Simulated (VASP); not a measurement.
# Sr: energy along a vibration (SMASS = -2)

Sr, P4/nmm (no. 129), 2 atoms in the cell. PBEsol, energy along a line of displacements; PAW potentials Sr_sv (PBE set).

Mode: mode at H; Step along the mode (Å): 0.02.

## Input

INCAR:
```
  GGA = PS
  PREC = Accurate
  ENCUT = 300
  EDIFF = 1E-7
  ALGO = Normal
  LREAL = F
  LASPH = T
  ISMEAR = 1
  SIGMA = 0.15
  ISYM = 0
  LWAVE = F
  LCHARG = F
  IBRION = 0
  SMASS = -2
  POTIM = 1
  NSW = 9
  NELMIN = 4
  KPAR = 2
```

KPOINTS:
```
Automatic mesh
0
Gamma
  5 5 5
  0 0 0
```

POSCAR:
```
Sr
1.0
    4.8700000000      0.0000000000      0.0000000000
    0.0000000000      4.8700000000      0.0000000000
    0.0000000000      0.0000000000      4.8700000000
Sr
2
Direct
   -0.0082135524      0.0000000000      0.0000000000
    0.5082135524      0.5000000000      0.5000000000

    0.0100000000   0.0000000000   0.0000000000
   -0.0100000000   0.0000000000   0.0000000000
```

Commands:
```
cat potpaw_PBE.64/Sr_sv/POTCAR > POTCAR
mpirun -np 2 vasp_std > vasp.out
```

## Result

- Harmonic frequency (THz, negative if unstable): 2.78
- Force constant (eV/Å²): 1.39
- Cubic term (eV/Å³): 0.0
- Quartic term (eV/Å⁴): 0

Energy along the mode:

| Displacement (Å) | Energy (meV) |
|---|---|
| -0.080 | 4.442 |
| -0.060 | 2.499 |
| -0.040 | 1.111 |
| -0.020 | 0.278 |
| 0.000 | 0.000 |
| 0.020 | 0.278 |
| 0.040 | 1.111 |
| 0.060 | 2.499 |
| 0.080 | 4.442 |

OSZICAR:
```
N       E                     dE             d eps       ncg     rms          rms(c)
DAV:   1     0.766532944624E+02    0.76653E+02   -0.73068E+03  1944   0.804E+02
DAV:   2     0.235310323773E+01   -0.74300E+02   -0.73490E+02  2224   0.199E+02
DAV:   3    -0.344750041177E+01   -0.58006E+01   -0.57783E+01  3260   0.388E+01
DAV:   4    -0.360567293834E+01   -0.15817E+00   -0.15808E+00  2304   0.510E+00
DAV:   5    -0.360879604480E+01   -0.31231E-02   -0.31231E-02  2660   0.596E-01    0.154E+01
DAV:   6    -0.360879418182E+01    0.18630E-05   -0.14122E-02  2226   0.135E+00    0.862E+00
DAV:   7    -0.360950225873E+01   -0.70808E-03   -0.21063E-02  2082   0.164E+00    0.377E-01
DAV:   8    -0.360961671643E+01   -0.11446E-03   -0.35688E-03  2894   0.317E-01    0.112E-01
DAV:   9    -0.360966440978E+01   -0.47693E-04   -0.18653E-04  2250   0.607E-02    0.495E-02
DAV:  10    -0.360970109921E+01   -0.36689E-04   -0.20246E-05  2228   0.405E-02    0.280E-02
DAV:  11    -0.360970078926E+01    0.30995E-06   -0.16348E-06  2652   0.907E-03    0.758E-03
DAV:  12    -0.360969955389E+01    0.12354E-05   -0.63428E-07  2058   0.726E-03    0.646E-03
[... left out ...]
      7 T=  7025. E= -.27049138E+01 F= -.36130313E+01 E0= -.36106508E+01  EK= 0.90812E+00 SP= 0.00E+00 SK= 0.00E+00
      8 T=  7025. E= -.27035253E+01 F= -.36116428E+01 E0= -.36092690E+01  EK= 0.90812E+00 SP= 0.00E+00 SK= 0.00E+00
[... last step whole ...]
       N       E                     dE             d eps       ncg     rms          rms(c)
DAV:   1    -0.360969998139E+01    0.19429E-02   -0.36101E-04  1154   0.278E+00    0.116E-03
DAV:   2    -0.360970007621E+01   -0.94824E-07   -0.99614E-07  1890   0.820E-03    0.771E-04
DAV:   3    -0.360970007473E+01    0.14845E-08   -0.49313E-09  1032   0.597E-04    0.543E-04
DAV:   4    -0.360970007304E+01    0.16823E-08   -0.39340E-09   972   0.543E-04
      9 T=  7025. E= -.27015825E+01 F= -.36097001E+01 E0= -.36073357E+01  EK= 0.90812E+00 SP= 0.00E+00 SK= 0.00E+00
```

Limits: NELMIN = 4 forces that many electronic steps, so a loose EDIFF looks better here than it is.

VASP 6.6.1 took 41 s on 2 cores (Intel Xeon Platinum 8488C (Sapphire Rapids)), a shared host.
